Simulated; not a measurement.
**LuAl₂, all-electron reference calculation**

This is generated LuAl₂ in the fluorite structure, strained and with atoms displaced, expanded.

PBE on LAPW, all electrons: scalar-relativistic, point nucleus. Sampling: 2×2×2 (shift 0.5, 0.5, 0.5 mesh steps) mesh with 0.15 eV Fermi–Dirac smearing (a coarse mesh, not converged over the zone). For a metal, stress, forces and moments on so few k-points can be far from the converged ones. On this fcc-type cell the shift lowers the mesh's symmetry. Spin-restricted. The cell's electron count is odd, so a run with spin could end lower. Labels count atoms in the order given.

```
Lu Al
1.0
    -3.47466   -0.03643    3.68499
     0.10615    3.80224    3.75471
    -3.42093    3.67879    0.01730
Lu Al
1 2
Direct
  0.68947 0.30770 0.78202
  0.93670 0.56373 0.00562
  0.46710 0.08244 0.47554
```

Forces (eV/Å): Lu1 (0.522, -0.575, 0.449); Al2 (-0.077, 0.179, 0.105); Al3 (-0.445, 0.396, -0.554).

Stress xx yy zz yz xz xy in GPa, positive in compression: -5.77 -6.92 -7.00 -1.67 0.81 -2.03.

| Property | Result |
| --- | --- |
| All-electron free energy E − TS (its zero hangs on the relativistic scheme and nucleus) | -409505.551 eV |
| Pressure | -6.56 GPa |
| Largest force | 0.897 eV/Å |

**Question.** Repeat with r2SCAN by all-electron PAW datasets generated for the cell without frozen cores, scalar-relativistic, point nucleus.

**Answer.** Against PBE, the pressure drops by 0.64 GPa to -7.20 GPa, and the forces move by 0.042 eV/Å (r.m.s. over the atoms).

Forces (eV/Å): Lu1 (0.545, -0.597, 0.466); Al2 (-0.062, 0.170, 0.074); Al3 (-0.483, 0.427, -0.540).

**Question.** The same cell and mesh under LDA (PW92) by all-electron full-potential LAPW, scalar-relativistic, point nucleus: what changes?

**Answer.** Relative to PBE, the pressure decreases by 2.06 GPa to -8.62 GPa, and the forces move by 0.082 eV/Å (r.m.s. over the atoms).

```csv
atom,Fx (eV/Å),Fy (eV/Å),Fz (eV/Å)
Lu1,0.468,-0.512,0.397
Al2,-0.081,0.158,0.089
Al3,-0.387,0.354,-0.485
```
